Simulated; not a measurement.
**Mo started on a Si site in zincblende SiC, 64 atoms, charge +2**

The calculation used an electronic-structure code, DFT, PBEsol, PAW, plane waves.

Command:

```sh
dft run in.yaml --threads 8 --pin off --max-ram 118750MiB --runs-dir r --events-out ev --progress --plain --backend cuda --devices 0, --max-vram 170GiB
```

The input less its lattice and atoms:

```yaml
crystal:
  symmetry: { detect: false }
kpoints:
  mp_grid: { grid: [1, 1, 1], shift: [0.25, 0.25, 0.25] }
hamiltonian:
  xc: pbesol
total_charge: 2
scf:
  occupations: { method: fermi_dirac, width: 0.01 }
relax:
  f_tol: 0.03
  max_steps: 80
  escape_saddle: false
  adjacent_minimum: "off"
output:
  forces: true
  eigenvalues: true
  populations: true
  charged_corrections: { epsilon: 9.7 }
```

Start:

```
Si Mo C
1.0
     8.71371    0.00000    0.00000
     0.00000    8.71371    0.00000
     0.00000    0.00000    8.71371
Si Mo C
31 1 32
Direct
  0.00048 0.00113 0.00415
  0.00257 0.00127 0.49858
  0.99920 0.49998 0.00253
  0.99863 0.49823 0.49558
  0.50138 0.00036 0.99802
  0.49950 0.99800 0.50328
  0.49661 0.50461 0.00138
  0.25186 0.25422 0.00081
  0.25143 0.24849 0.49805
  0.25379 0.75381 0.00120
  0.25181 0.75086 0.49628
  0.75457 0.24947 0.00391
  0.74549 0.24446 0.50115
  0.75192 0.74855 0.00032
  0.75294 0.74876 0.50267
  0.24994 0.00050 0.24767
  0.24849 0.00566 0.75085
  0.25004 0.50305 0.25043
  0.24756 0.49903 0.75034
  0.74648 0.00041 0.24640
  0.74704 0.00265 0.74627
  0.74808 0.49881 0.25102
  0.74834 0.50058 0.74999
  0.99865 0.25134 0.24796
  0.99890 0.25449 0.75140
  0.99772 0.74681 0.25136
  0.00174 0.75204 0.75378
  0.49594 0.25321 0.25018
  0.50444 0.24580 0.75320
  0.50222 0.75368 0.24287
  0.50159 0.74856 0.75103
  0.49874 0.50109 0.49943
  0.12890 0.12457 0.12568
  0.12643 0.12537 0.62143
  0.12401 0.62534 0.12636
  0.12255 0.62280 0.62336
  0.62252 0.12482 0.12269
  0.62184 0.12241 0.62462
  0.62746 0.62677 0.12575
  0.62659 0.62397 0.62382
  0.37713 0.37715 0.12538
  0.37453 0.37020 0.62275
  0.37176 0.87355 0.12391
  0.37625 0.87432 0.62629
  0.87777 0.37556 0.12634
  0.87430 0.37665 0.62381
  0.87491 0.87575 0.12318
  0.87292 0.87304 0.62845
  0.37359 0.12527 0.37598
  0.37269 0.12352 0.87503
  0.37279 0.62163 0.37818
  0.37928 0.62216 0.87574
  0.87351 0.12472 0.37474
  0.87537 0.12788 0.87685
  0.87295 0.62180 0.37577
  0.87919 0.62217 0.87383
  0.12361 0.37192 0.37537
  0.11895 0.37264 0.86953
  0.12426 0.87443 0.38026
  0.12643 0.87394 0.87426
  0.62863 0.37643 0.37429
  0.61943 0.37523 0.87735
  0.62426 0.87761 0.37764
  0.62562 0.87574 0.87195
```

Steps:

| step | energy less the first (eV) | largest force component (eV/Å) |
| --- | --- | --- |
| start | 0.000 | 2.208 |
| 1 | -1.300 | 0.910 |
| 2 | -1.395 | 0.725 |
| 3 | -1.645 | 0.253 |
| 4 | -1.652 | 0.048 |
| 5 | -1.652 | 0.016 |

A structure on the way, about -1.39 eV from the start:

```
Si Mo C
1.0
     8.71371    0.00000    0.00000
     0.00000    8.71371    0.00000
     0.00000    0.00000    8.71371
Si Mo C
31 1 32
Direct
  0.00007 0.00026 0.99980
  0.99803 0.99907 0.50084
  0.99938 0.50048 0.99891
  0.00063 0.50037 0.50063
  0.50009 0.99885 0.99926
  0.49997 0.00084 0.50019
  0.50092 0.50003 0.00101
  0.24878 0.25000 0.00081
  0.24608 0.24680 0.49953
  0.24817 0.75079 0.00040
  0.24498 0.75615 0.50531
  0.75097 0.24962 0.00077
  0.75646 0.24589 0.50505
  0.75090 0.75094 0.99769
  0.74960 0.75050 0.49605
  0.24933 0.00069 0.25043
  0.24885 0.00001 0.75161
  0.24685 0.49918 0.24654
  0.24552 0.50497 0.75666
  0.75225 0.00086 0.24941
  0.75151 0.99834 0.75138
  0.75657 0.50507 0.24503
  0.75034 0.49620 0.75095
  0.00196 0.24969 0.25050
  0.99960 0.24814 0.75061
  0.00013 0.75218 0.24943
  0.99901 0.75005 0.74966
  0.49896 0.24561 0.24675
  0.50504 0.24460 0.75688
  0.50550 0.75680 0.24561
  0.49566 0.75077 0.75035
  0.48520 0.48604 0.48677
  0.12508 0.12592 0.12540
  0.12346 0.12473 0.62653
  0.12418 0.62621 0.12426
  0.12514 0.62572 0.62530
  0.62568 0.12456 0.12479
  0.62619 0.12411 0.62620
  0.62622 0.62597 0.12370
  0.61427 0.61556 0.61597
  0.37518 0.37593 0.12695
  0.37107 0.36969 0.64080
  0.37549 0.87763 0.12452
  0.37423 0.87691 0.62660
  0.87675 0.37532 0.12479
  0.87595 0.37564 0.62572
  0.87490 0.87494 0.12496
  0.87326 0.87279 0.62463
  0.37576 0.12625 0.37599
  0.37508 0.12479 0.87757
  0.37156 0.64050 0.36805
  0.37402 0.62686 0.87692
  0.87691 0.12478 0.37481
  0.87492 0.12397 0.87530
  0.87646 0.62623 0.37563
  0.87257 0.62500 0.87254
  0.12803 0.37682 0.37599
  0.12479 0.37563 0.87757
  0.12403 0.87702 0.37407
  0.12418 0.87561 0.87561
  0.63676 0.36987 0.37070
  0.62729 0.37508 0.87781
  0.62677 0.87684 0.37506
  0.62507 0.87261 0.87304
```

End:

```
Si Mo C
1.0
     8.71371    0.00000    0.00000
     0.00000    8.71371    0.00000
     0.00000    0.00000    8.71371
Si Mo C
31 1 32
Direct
  0.99977 0.99995 0.00000
  0.99949 0.99965 0.49989
  0.99948 0.49984 0.99971
  0.99998 0.50011 0.50016
  0.49967 0.99965 0.99970
  0.49994 0.00015 0.50016
  0.49994 0.50011 0.00020
  0.24905 0.24923 0.99998
  0.24566 0.24583 0.49718
  0.24906 0.75088 0.00012
  0.24591 0.75423 0.50340
  0.75071 0.24922 0.00012
  0.75406 0.24608 0.50341
  0.75042 0.75059 0.99972
  0.75314 0.75330 0.49633
  0.24905 0.99993 0.24927
  0.24905 0.00007 0.75093
  0.24566 0.49713 0.24588
  0.24591 0.50336 0.75428
  0.75071 0.00006 0.24927
  0.75042 0.99967 0.75064
  0.75406 0.50335 0.24613
  0.75312 0.49628 0.75335
  0.99975 0.24922 0.24927
  0.99989 0.24923 0.75093
  0.99989 0.75087 0.24928
  0.99950 0.75059 0.75065
  0.49696 0.24583 0.24587
  0.50319 0.24608 0.75429
  0.50320 0.75424 0.24612
  0.49611 0.75330 0.75335
  0.49688 0.49702 0.49707
  0.12483 0.12500 0.12506
  0.12444 0.12461 0.62578
  0.12444 0.62573 0.12466
  0.12449 0.62541 0.62546
  0.62556 0.12461 0.12466
  0.62524 0.12466 0.62546
  0.62524 0.62541 0.12471
  0.62567 0.62583 0.62589
  0.37495 0.37512 0.12487
  0.37074 0.37089 0.63248
  0.37459 0.87594 0.12445
  0.37488 0.87609 0.62548
  0.87577 0.37476 0.12445
  0.87591 0.37506 0.62548
  0.87504 0.87521 0.12489
  0.87462 0.87479 0.62565
  0.37495 0.12481 0.37517
  0.37459 0.12439 0.87600
  0.37073 0.63243 0.37095
  0.37488 0.62542 0.87614
  0.87577 0.12440 0.37481
  0.87504 0.12484 0.87526
  0.87591 0.62542 0.37511
  0.87462 0.62559 0.87485
  0.12464 0.37511 0.37517
  0.12423 0.37476 0.87599
  0.12423 0.87594 0.37481
  0.12467 0.87521 0.87526
  0.63230 0.37088 0.37093
  0.62525 0.37505 0.87614
  0.62525 0.87609 0.37511
  0.62542 0.87479 0.87485
```

Self-consistency was reached.

Time: 3.6 s of wall time on one NVIDIA GB200 with 8 processor threads, on a host shared with other runs; peak host memory 1.7 GiB.

(1) How much energy did the relaxation gain, and which atom moved most?

The one k point has no symmetry partners, which can distort the end along one axis.

## Answers

(1) 1.65 eV in 5 steps, from a start with small random displacements; atom 51 (C) moved 0.11 Å, the median atom 0.04 Å (drift of the whole cell removed).
